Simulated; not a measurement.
This input for HfCo in the CsCl-type structure was spoiled on purpose:

```yaml
crystal:
  lattice:
    - [2.53694215, 0.0, 0.0]
    - [0.0, 2.53694215, 0.0]
    - [0.0, 0.0, 2.53694215]
  atoms:
    - { symbol: Hf, position: [0.0, 0.0, 0.0] }
    - { symbol: Co, position: [0.5, 0.5, 0.5], spin: 1.5 }
basis:
  ecutwfc: 500
  ecutrho_ratio: 4
kpoints:
  mp_grid: { grid: [10, 10, 10] }
hamiltonian:
  xc: r2scan
scf:
  occupations: { method: gaussian, width: 0.05 }
  max_iter: 50
output:
  forces: true
  stress: true
magnetization:
  spin_polarized: true
```

Launched as:
```sh
dft run input.yaml --threads 2 --pin off --max-ram 2662MiB --backend cpu --events-out ev --progress --plain --runs-dir out
```

What is wrong with it?

A lattice far too small. Against the sound input: crystal.lattice: [[2.53694215, 0.0, 0.0], [0.0, 2.53694215, 0.0], [0.0, 0.0, 2.53694215]] (the cap on iterations is only a precaution).

What the program printed:

```
SCF iter   1: F=—  HF=-20851.385326 eV  |F-HF|=—  |Δ(HF+E_count)|=         —  Δρ=1.28e-1 (↑1.28e-1 ↓1.06e-1)  dr2=6.02e0  dr2_τ=1.60e-1  dr2_m=7.83e-2  M=1.059 μB ∫|m|=1.272 μB  β_m=1.00  ethr=3.10e-3  ⟨swp⟩=5.1  Hψ=14252  notcnv=0
Mixer restart at iter 1: flushing history
SCF iter   2: F=—  HF=-20849.443807 eV  |F-HF|=—  |Δ(HF+E_count)|=    1.94e0  Δρ=3.49e-2 (↑2.63e-2 ↓3.49e-2)  dr2=1.68e-1  dr2_τ=3.50e-2  dr2_m=1.48e-2  M=0.931 μB ∫|m|=1.178 μB  β_m=1.00  ethr=3.10e-3  ⟨swp⟩=3.0  Hψ=7042  notcnv=0  defer=101  κ⁻¹=1.0e0(r=1)
SCF iter   3: F=—  HF=-20850.633857 eV  |F-HF|=—  |Δ(HF+E_count)|=         —  Δρ=7.40e-2 (↑7.40e-2 ↓3.67e-2)  dr2=1.48e0  dr2_τ=8.99e-3  dr2_m=8.23e-2  M=0.805 μB ∫|m|=0.995 μB  β_m=1.00  ethr=3.90e-4  ⟨swp⟩=3.3  Hψ=6701  notcnv=0  defer=103
Mixer restart at iter 3: flushing history
SCF iter   4: F=—  HF=-20861.013736 eV  |F-HF|=—  |Δ(HF+E_count)|=    1.04e1  Δρ=4.63e-1 (↑2.78e-1 ↓4.63e-1)  dr2=5.96e1  dr2_τ=3.26e-1  dr2_m=1.37e0  M=0.155 μB ∫|m|=0.254 μB  β_m=0.37  ethr=1.16e-4  ⟨swp⟩=4.9  Hψ=11256  notcnv=0  defer=102
SCF iter   5: F=—  HF=-20858.092898 eV  |F-HF|=—  |Δ(HF+E_count)|=    2.92e0  Δρ=2.01e-1 (↑2.01e-1 ↓1.77e-1)  dr2=1.38e1  dr2_τ=2.91e-1  dr2_m=2.17e-2  M=0.584 μB ∫|m|=0.649 μB  β_m=0.98  ethr=1.16e-4  ⟨swp⟩=5.2  Hψ=11300  notcnv=0  defer=104  κ⁻¹=1.0e0(r=1)
SCF iter   6: F=—  HF=-20854.699075 eV  |F-HF|=—  |Δ(HF+E_count)|=    3.39e0  Δρ=3.90e-2 (↑1.20e-2 ↓3.90e-2)  dr2=2.95e-1  dr2_τ=3.55e-3  dr2_m=5.81e-2  M=0.297 μB ∫|m|=0.364 μB  β_m=1.00  ethr=1.16e-4  ⟨swp⟩=4.8  Hψ=10862  notcnv=0  defer=97  κ⁻¹=9.6e-4(r=2)
...
SCF iter  19: F=—  HF=-20855.078514 eV  |F-HF|=—  |Δ(HF+E_count)|=   2.74e-8  Δρ=7.09e-6 (↑7.09e-6 ↓3.31e-6)  dr2=2.33e-9  dr2_τ=3.33e-11  dr2_m=3.85e-9  M=0.000 μB ∫|m|=0.000 μB  β_m=1.00  ethr=1.84e-11  ⟨swp⟩=3.0  Hψ=6790  notcnv=0  defer=92  κ⁻¹=2.1e-6(r=8)
SCF iter  20: F=—  HF=-20855.078514 eV  |F-HF|=—  |Δ(HF+E_count)|=   4.66e-8  Δρ=3.21e-6 (↑3.21e-6 ↓2.51e-6)  dr2=8.66e-11  dr2_τ=8.62e-12  dr2_m=1.17e-9  M=0.000 μB ∫|m|=0.000 μB  β_m=0.30  ethr=5.41e-12  ⟨swp⟩=2.8  Hψ=5873  notcnv=0  defer=92  κ⁻¹=1.9e-7(r=8)
SCF iter  21: F=—  HF=-20855.078514 eV  |F-HF|=—  |Δ(HF+E_count)|=   1.78e-8  Δρ=5.62e-7 (↑5.62e-7 ↓1.93e-7)  dr2=2.38e-11  dr2_τ=6.70e-13  dr2_m=1.63e-11  M=0.000 μB ∫|m|=0.000 μB  β_m=0.32  ethr=1.00e-12  ⟨swp⟩=3.3  Hψ=7694  notcnv=0  defer=92  κ⁻¹=6.9e-8(r=8)
SCF iter  22: F=-20855.078514 eV  HF=-20855.078514 eV  |F-HF|=9.46e-11  |Δ(HF+E_count)|=  1.38e-10  Δρ=8.38e-7 (↑4.40e-7 ↓8.38e-7)  dr2=1.67e-10  dr2_τ=1.30e-12  dr2_m=1.37e-11  M= 0.000 μB ∫|m|=0.000 μB  ethr=1.00e-12  ⟨swp⟩=1.8  Hψ=6983  notcnv=0
```

```
SCF 1 converged in 22 iterations: F = -20855.078514 eV  dr2 = 1.67e-10
SCF converged after 22 iterations
Magnetization:  0.0000 μB (21.5000 up, 21.5000 down)
Absolute magnetization: 0.0000 μB (∫|ρ↑−ρ↓|, with the PAW one-centre terms)
Per-site moments (μB) at R_I (Å): [(0.00000, 0.90629), (-0.00001, 0.90629)]
Free energy (F): -20855.078514 eV
E sigma→0 (E₀):  -20855.077108 eV
Entropy (-TS):   -0.002812 eV (-1.406 meV/atom)
Fermi energy:    41.806804 eV
--- Forces (eV/Å), atoms counted from 1 ---
  atom   1  Hf     0.00000000     0.00000000     0.00000000
  atom   2  Co     0.00000000     0.00000000     0.00000000
--- Stress (GPa, compression-positive) ---
      377.034414       0.000000       0.000000
        0.000000     377.034414       0.000000
        0.000000       0.000000     377.034414
  P = ⅓ Tr σ = 377.0344 GPa (3770.344 kbar)
```

The run converged all the same; its pressure of 377 GPa shows the fault against the sound run's. Its energy lies 5180 meV/atom from the sound one. Cost: 9.1 s on 2 threads of Arm Neoverse V2, on a shared host, peak memory 0.38 GiB. The run before the change (r²SCAN, 500 eV, 10×10×10 mesh) gave:

```tsv
run	P (GPa)	gap on the mesh (eV)	cell moment (μB)	largest force component (eV/Å)
sound	0.0	metal	0.96	0.000
spoiled	377.0	metal	0.00	0.000
```

The two runs also differ in their start: the sound one had the moments 0.00, 1.59 μB typed, and went on from the state of an earlier run.

The start was a prototype's sites filled with these elements; the Crystallography Open Database holds the compound in this structure.

Of that run: The run wasn't fully tested for a lower electronic state.
